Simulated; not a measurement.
# CoP (Fm-3m): further runs

One crystal, CoP, is run at these levels: PBE; tasks: single point.

All numbers are computed with an electronic-structure code; they aren't measurements. Logs are shortened: lines on timing, memory, paths and dates and some standing lists are left out, and cuts for length are marked.

### 1 The structure

Symmetry: Fm-3m, No. 225, cubic system. The conventional cell has a = 4.622 Å, b = 4.622 Å, c = 4.622 Å, α = 90.00°, β = 90.00°, γ = 90.00°. Co (site symmetry m-3m) has 6 P at 2.31 Å as nearest neighbours. P (site symmetry m-3m) is surrounded by 6 Co at 2.31 Å.

The cell was built by a generator and needn't be a form met in nature.

### 2 Single point, PBE, collinear spin, program default start

input.yaml

```yaml
crystal:
  lattice:
    - [0.0, 2.31079, 2.31079]
    - [2.31079, 0.0, 2.31079]
    - [2.31079, 2.31079, 0.0]
  atoms:
    - { symbol: Co, position: [0.5, 0.5, 0.5] }
    - { symbol: P, position: [0.0, 0.0, 0.0] }
hamiltonian:
  xc: pbe
  pseudopotentials: { kind: paw }
magnetization:
  spin_polarized: true
  initial_magnetization: 0.0
  spin_locking: { lock_magnetization: hard }
kpoints:
  mp_grid: { grid: [8, 8, 8] }
scf:
  occupations: { method: fermi_dirac, width: 0.05 }
  lower_state_search: "off"
output:
  forces: true
  stress: true
  eigenvalues: true
  write_density: true
  write_potential: true
  elf: true
  volumetric_format: npy
```

Potentials or basis: built-in PAW.

Started as:

```sh
$ dft run input.yaml --threads 2 --pin off --max-ram 5632MiB --backend cpu --events-out ev --progress --plain --runs-dir out
```

The log of the run:

```text
Warning: output.stress: scf.convergence.dr2_threshold = 1e-7 eV (the SCF's general default) is looser than the 2e-10 eV advised for a printed stress (1e-10 eV for each atom of the cell: 2). What an SCF threshold leaves in a stress goes as its square root, and in the free energy as the threshold itself, and one threshold admits the most on a small cell: of the crystals measured, under no hybrid functional and no lock of the moments, on runs that ended without the residual-converged pass, on stresses that held no estimate of that error, the worst erred by over 100 MPa in a component at 1e-7 eV an atom and by under 5 at 1e-10. Set scf.convergence.dr2_threshold to 2e-10 eV or tighter. The threshold is an SCF's pass mark: one that does not reach it within its budget of iterations ends unconverged, or closes short of it on a stop that the run arms, and scf.convergence.dr2_threshold's page says what that costs each kind of run
Warning: RAYON_NUM_THREADS=2 ignored (pool sized by the plan → 2); use --threads N
Engine: dft, aarch64-unknown-linux-gnu
Pseudopotentials: kind: paw
Pseudopotential: Co, paw, valence charge 17, recommended cutoff 420 eV (normal), Co.paw
Pseudopotential: P, paw, valence charge 5, recommended cutoff 420 eV (normal), P.paw
Functional definition: PBE
  parameter kappa = 0.804
  parameter beta = 0.06672455060314922
  exchange = pbe_x(kappa = kappa, mu = beta*pi^2/3)
  correlation = pbe_c(beta = beta)
Crystal: 2 atoms, lattice volume = 24.678 Å³
Basis set: ecut = 420 eV, 531 PW (Γ), exchange–correlation on 48×48×48 points (8 copies of the dense FFT grid, shifted against one another)
Bands: 15, of which v1, the nominal top of the filled ones, is band 11 counted from 1 (10 counted from 0)
Symmetry: 48 space group operations
Space group: Fm-3m (ITA 225), of the structure as read, at distance tolerance 2.9e-5 Å
k-points: 29 of 512
Non-local potential: Co, projectors of the file, l = 0: 3, l = 1: 2, l = 2: 3, l = 3: 1
Non-local potential: P, projectors of the file, l = 0: 2, l = 1: 2, l = 2: 2
PAW form: soft (Blöchl's): semilocal exchange-correlation on the pseudo side does not see the compensation charge
PAW one-centre angular grid: Co, 590 points (default); XC on 64 Gauss nodes
PAW one-centre angular grid: P, 110 points (default); XC on 64 Gauss nodes
Initial density: superposition of atomic densities (chi_scale 0.1, normalization cell, long waves kept (reshape's long-wave potential 0.00 eV rms))
Initial wavefunctions: pseudopotential atomic-orbital guess
Functional: x = pbe(κ = 0.804, μ = 0.2195149727645171), c = pbe(β = 0.06672455060314922)
SCF iter   1: F=—  HF=-5882.830648 eV  |F-HF|=—  |Δ(HF+E_count)|=         —  Δρ=9.38e-2 (↑9.38e-2 ↓9.38e-2)  dr2=7.56e0  dr2_m=0.00e0  M=0.000 μB ∫|m|=0.000 μB  β_m=0.30  ethr=3.10e-3  ⟨swp⟩=4.6  Hψ=2197  notcnv=0
preconditioner: auto → none  [insulator: Δε(μ)=0.151 eV  Ē_g=8.825 eV  σ=0.050 eV  W_gap=0.53  n_scr=8 (ndim 8)  ℏωp=28.0 eV  f_vac=0.000  D(μ)=1.25/eV (n_scr^D=14)  ε∞_Penn≈11.0]
SCF iter   2: F=—  HF=-5883.751260 eV  |F-HF|=—  |Δ(HF+E_count)|=   9.21e-1  Δρ=1.55e-1 (↑1.55e-1 ↓1.55e-1)  dr2=1.56e1  dr2_m=0.00e0  M=0.000 μB ∫|m|=0.000 μB  β_m=0.15  ethr=3.10e-3  ⟨swp⟩=3.2  Hψ=1213  notcnv=0  defer=3
SCF iter   3: F=—  HF=-5882.144374 eV  |F-HF|=—  |Δ(HF+E_count)|=    1.61e0  Δρ=5.39e-2 (↑5.39e-2 ↓5.39e-2)  dr2=1.45e0  dr2_m=0.00e0  M=0.000 μB ∫|m|=0.000 μB  β_m=0.11  ethr=3.10e-3  ⟨swp⟩=3.2  Hψ=1059  notcnv=0  defer=1
SCF iter   4: F=—  HF=-5881.962952 eV  |F-HF|=—  |Δ(HF+E_count)|=   1.81e-1  Δρ=1.03e-2 (↑1.03e-2 ↓1.03e-2)  dr2=3.86e-2  dr2_m=0.00e0  M=0.000 μB ∫|m|=0.000 μB  β_m=0.35  ethr=3.10e-3  ⟨swp⟩=2.6  Hψ=853  notcnv=0
SCF iter   5: F=—  HF=-5881.955903 eV  |F-HF|=—  |Δ(HF+E_count)|=   7.05e-3  Δρ=7.41e-3 (↑7.41e-3 ↓7.41e-3)  dr2=1.55e-2  dr2_m=0.00e0  M=0.000 μB ∫|m|=0.000 μB  β_m=0.68  ethr=1.76e-4  ⟨swp⟩=2.0  Hψ=888  notcnv=0
SCF iter   6: F=—  HF=-5881.950289 eV  |F-HF|=—  |Δ(HF+E_count)|=   5.61e-3  Δρ=2.27e-3 (↑2.27e-3 ↓2.27e-3)  dr2=2.35e-3  dr2_m=0.00e0  M=0.000 μB ∫|m|=0.000 μB  β_m=0.68  ethr=7.06e-5  ⟨swp⟩=2.0  Hψ=741  notcnv=0
SCF iter   7: F=—  HF=-5881.950041 eV  |F-HF|=—  |Δ(HF+E_count)|=   2.49e-4  Δρ=7.11e-4 (↑7.11e-4 ↓7.11e-4)  dr2=2.41e-4  dr2_m=0.00e0  M=0.000 μB ∫|m|=0.000 μB  β_m=0.78  ethr=1.07e-5  ⟨swp⟩=1.0  Hψ=435  notcnv=0
SCF iter   8: F=—  HF=-5881.950005 eV  |F-HF|=—  |Δ(HF+E_count)|=   3.60e-5  Δρ=8.03e-5 (↑8.03e-5 ↓8.03e-5)  dr2=3.07e-6  dr2_m=0.00e0  M=0.000 μB ∫|m|=0.000 μB  β_m=0.87  ethr=1.10e-6  ⟨swp⟩=1.0  Hψ=435  notcnv=0
SCF iter   9: F=—  HF=-5881.949993 eV  |F-HF|=—  |Δ(HF+E_count)|=   1.12e-5  Δρ=1.30e-5 (↑1.30e-5 ↓1.30e-5)  dr2=1.18e-7  dr2_m=0.00e0  M=0.000 μB ∫|m|=0.000 μB  β_m=0.93  ethr=1.39e-8  ⟨swp⟩=2.1  Hψ=595  notcnv=0
SCF iter  10: F=-5881.949993 eV  HF=-5881.949993 eV  |F-HF|=2.54e-9  |Δ(HF+E_count)|=   5.85e-9  Δρ=1.90e-6 (↑1.90e-6 ↓1.90e-6)  dr2=2.78e-9  dr2_m=0.00e0  M=0.000 μB ∫|m|=0.000 μB  ethr=4.55e-10  ⟨swp⟩=7.2  Hψ=2341  notcnv=0
SCF 1 converged in 10 iterations: F = -5881.949993 eV  dr2 = 2.78e-9
SCF converged after 10 iterations
Stability checked in part: among states of this total moment the steps that led to this state did not find it unstable. No probe was made; neither looks for a lower state of another moment (fixed_total_moment; see scf.lower_state_search)
Magnetization: 0.0000 μB (11.0000 up, 11.0000 down)
Absolute magnetization: 0.0000 μB (∫|ρ↑−ρ↓|)
Spin contamination: 0.0000 ħ² per cell (⟨S²⟩ above its minimum at these occupations)
Per-site moments (μB) at R_I (Å): [(0.0, 0.9532008750000001), (0.0, 0.9532008750000001)]
Free energy (F): -5881.949993 eV
Harris-Foulkes:  -5881.949993 eV  (|F-HF|=2.54e-9)
Internal energy: -5881.933403 eV  (E = F + TS)
E sigma→0 (E₀):  -5881.941698 eV
Entropy (-TS):   -0.016591 eV (-8.295 meV/atom)
Fermi energy:    14.520340 (↑ 14.520340, ↓ 14.520340) eV
--- Per-component energies (eV) ---
  E_band       = -271.458844
  E_kinetic    = 528.917071
  E_local      = -3601.258077  (includes V_loc(G=0)·N_el)
  E_nonlocal   = 491.524703
  E_hartree    = 1539.555842
  E_xc         = -221.521776
  E_vxc        = -267.444608  (∫ρ·V_xc dr)
  E_paw        = -2087.765606  (= ΣΔE_a)
  E_vpaw       = -502.305735  (= ΣTr[D̂ρ^β])
  E_aug_tail   = 0.000071  (compensation charges beyond the density's cutoff)
  E_ewald      = -2531.385629
  E_smearing   = -0.016591  (= −TS)
  E_closure    = 0.000000  (closes the sum)
  Σ components = -5881.949993   (vs F -5881.949993, Δ=0.00e0)
--- Forces (eV/Å), atoms counted from 1 ---
  atom   1  Co     0.00000000    -0.00000000     0.00000000
  atom   2  P     -0.00000000    -0.00000000    -0.00000000
  max |Σ_I F_I| component: 9.01e-29 eV/Å
--- Stress (GPa, compression-positive) ---
        0.033225       0.000000       0.000000
       -0.000000       0.033225       0.000000
        0.000000       0.000000       0.033225
  P = ⅓ Tr σ = 0.0332 GPa (0.332 kbar)
--- Band table (eV; the first three rows and the last of 58) ---
  k-point 0 ↑: bands = ["-80.1570", "-43.4763", "-43.4763", "-43.4763", "0.3563", "12.5550", "12.5550", "12.5550", "12.5959", "12.5959", "16.1081", "16.1081", "16.1081", "24.2805", "25.0345"]
  k-point 1 ↑: bands = ["-80.1566", "-43.4787", "-43.4767", "-43.4767", "0.6525", "12.1073", "12.1993", "12.1993", "12.6936", "12.6936", "15.2888", "16.6018", "16.6018", "23.5233", "25.0261"]
  k-point 2 ↑: bands = ["-80.1562", "-43.4845", "-43.4777", "-43.4777", "1.5112", "10.4745", "11.5086", "11.5086", "13.0339", "13.0339", "14.4126", "17.5772", "17.5772", "21.7731", "23.8065"]
  k-point 28 ↓: bands = ["-80.1554", "-43.4872", "-43.4872", "-43.4830", "4.4298", "9.3976", "9.3976", "10.2616", "13.8457", "13.8932", "13.8932", "14.0199", "14.6106", "23.0746", "24.4717"]
```

rho_z.tsv:

```text
# z_ang	rho[e/angstrom^3]	rho_spin[e/angstrom^3]
# format = dft-planar-average/11
# lattice	0.000000000	2.310790000	2.310790000
# lattice	2.310790000	0.000000000	2.310790000
# lattice	2.310790000	2.310790000	0.000000000
# sites	2
# site	27	2.310790000	2.310790000	2.310790000
# site	15	0.000000000	0.000000000	0.000000000
0.000000	3.511262e-1	0.000000e0
0.136165	3.543630e-1	0.000000e0
0.272329	3.645603e-1	0.000000e0
0.408494	3.801165e-1	0.000000e0
0.544658	4.004354e-1	0.000000e0
0.680823	4.330191e-1	0.000000e0
[... 16 lines left out ...]
2.995621	3.645603e-1	0.000000e0
3.131786	3.543630e-1	0.000000e0
```

v_z.tsv:

```text
# z_ang	v_es[eV]	v_tot_up[eV]	v_tot_dn[eV]
# format = dft-planar-average/11
# xc	pbe
# density_cutoff_ev	1680
# datasets	Co=:simpson_from_first_knot:soft	P=:simpson_from_first_knot:soft
# lattice	0.000000000	2.310790000	2.310790000
# lattice	2.310790000	0.000000000	2.310790000
# lattice	2.310790000	2.310790000	0.000000000
# sites	2
# site	27	2.310790000	2.310790000	2.310790000
# site	15	0.000000000	0.000000000	0.000000000
0.000000	2.397660e0	-9.665133e0	-9.665133e0
0.136165	2.651323e0	-9.364609e0	-9.364609e0
0.272329	3.399022e0	-8.492750e0	-8.492750e0
0.408494	4.545808e0	-7.208351e0	-7.208351e0
0.544658	5.803519e0	-5.887252e0	-5.887252e0
0.680823	6.770627e0	-4.969708e0	-4.969708e0
[... 16 lines left out ...]
2.995621	3.399022e0	-8.492750e0	-8.492750e0
3.131786	2.651323e0	-9.364609e0	-9.364609e0
```

It took 0.97 s on 2 threads of Arm Neoverse V1, shared host; peak memory 0.28 GiB.

What came out:

```
Free energy     : -5881.9500 eV
Pressure        : 0.0 GPa
Net moment      : 0.00 μB per cell
Absolute moment : 0.00 μB per cell
```

Caveat: the total moment is fixed, so each spin has its own Fermi level; the thresholds are loose for stress.

### 3 Single point, PBE, collinear spin, ferromagnetic start

input.yaml, as its differences from that of step 2:

```diff
@@ -6,3 +6,3 @@
   atoms:
-    - { symbol: Co, position: [0.5, 0.5, 0.5] }
+    - { symbol: Co, position: [0.5, 0.5, 0.5], spin: 0.5 }
     - { symbol: P, position: [0.0, 0.0, 0.0] }
@@ -13,3 +13,3 @@
   spin_polarized: true
-  initial_magnetization: 0.0
+  initial_magnetization: 0.5
   spin_locking: { lock_magnetization: hard }
@@ -24,5 +24 @@
   eigenvalues: true
-  write_density: true
-  write_potential: true
-  elf: true
-  volumetric_format: npy
```

Potentials or basis: built-in PAW.

Started as:

```sh
$ dft run input.yaml --threads 2 --pin off --max-ram 5632MiB --backend cpu --events-out ev --progress --plain --runs-dir out
```

Run time: 1.2 s. Hardware: 2 threads of Arm Neoverse V1, shared host; peak memory 0.28 GiB.

Results (log left out):

```yaml
Free_energy: -5881.9183 eV
Pressure: 0.9 GPa
Net_moment: 0.50 μB per cell
Absolute_moment: 0.50 μB per cell
Site_moments: Co +0.42; P +0.03 μB
```

Caveat: the total moment is fixed, so each spin has its own Fermi level; a cell with one magnetic atom can't hold antiferromagnetic order, which such compounds often take; the thresholds are loose for stress.

### 4 Single point, PBE, collinear spin, ferromagnetic start

input.yaml, as its differences from that of step 3:

```diff
@@ -6,3 +6,3 @@
   atoms:
-    - { symbol: Co, position: [0.5, 0.5, 0.5], spin: 0.5 }
+    - { symbol: Co, position: [0.5, 0.5, 0.5], spin: 1.0 }
     - { symbol: P, position: [0.0, 0.0, 0.0] }
@@ -13,3 +13,3 @@
   spin_polarized: true
-  initial_magnetization: 0.5
+  initial_magnetization: 1.0
   spin_locking: { lock_magnetization: hard }
```

Started as:

```sh
$ dft run input.yaml --threads 2 --pin off --max-ram 5632MiB --backend cpu --events-out ev --progress --plain --runs-dir out
```

Run time: 1.2 s. Hardware: 2 threads of Arm Neoverse V1, shared host; peak memory 0.27 GiB.

The run converged. Its results:

| Quantity | Value |
| --- | --- |
| Free energy | -5881.8523 eV |
| Pressure | 3.3 GPa |
| Net moment | 1.00 μB per cell |
| Absolute moment | 1.00 μB per cell |
| Site moments | Co +0.85; P +0.07 μB |

Caveat: the total moment is fixed, so each spin has its own Fermi level; a cell with one magnetic atom can't hold antiferromagnetic order, which such compounds often take; the thresholds are loose for stress.

### 5 Summary

```tsv
spin	fixed moment (μB)	pressure (GPa)	moment (μB)
collinear, program default start	0.0	0.0	0.00
collinear, ferromagnetic start	0.5	0.9	0.50
collinear, ferromagnetic start	1.0	3.3	1.00
```

Alike in all rows: task single point; level PBE; potentials or basis built-in PAW; cell as given; k mesh 8 × 8 × 8; cutoff (eV) 420; smearing fermi-dirac 0.05 eV.

Caveats: the total moment is fixed, so each spin has its own Fermi level; the thresholds are loose for stress; a cell with one magnetic atom can't hold antiferromagnetic order, which such compounds often take (some runs).

Total energies depend on the potentials used, so only differences within one code and one set of settings carry meaning.
